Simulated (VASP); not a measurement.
Sr3Ti4O11, 18 atoms in the cell. The cell holds a slab with vacuum, 18 atoms: a = 3.905 Å, b = 3.905 Å, c = 23.715 Å, α = 90.00°, β = 90.00°, γ = 90.00°. 

* Program: VASP 6.6.1
* Task: relaxation of the atoms
* Functional: PBE
* Potentials or basis: VASP PAW PBE potentials, release 64 (Ti_sv, O, Sr_sv)
* Cutoff: 450 eV
* k mesh: 6 × 6 × 1
* Occupations: fermi-dirac, width 0.05 eV
* Spin: no spin polarisation
* Further INCAR settings: ALGO = Normal; EDIFF = 1e-06; IBRION = 2; EDIFFG = -0.02; NSW = 40

Potentials or basis: VASP PAW PBE potentials, release 64 (Ti_sv, O, Sr_sv).

Run with:

```sh
$ cat potpaw_PBE.64/Ti_sv/POTCAR potpaw_PBE.64/O/POTCAR potpaw_PBE.64/Sr_sv/POTCAR > POTCAR
$ mpirun -np 1 vasp_std > vasp.out
```

Hardware: 1 thread of Intel(R) Xeon(R) Platinum 8488C (Sapphire Rapids) (shared host).

Question: How long does it take, and how much memory?

Answer: Wall time 70 min on 1 thread of Intel(R) Xeon(R) Platinum 8488C (Sapphire Rapids) (shared host), peak memory 0.5 GiB. Counts: scf iterations 276, k points 10, ion steps 24.
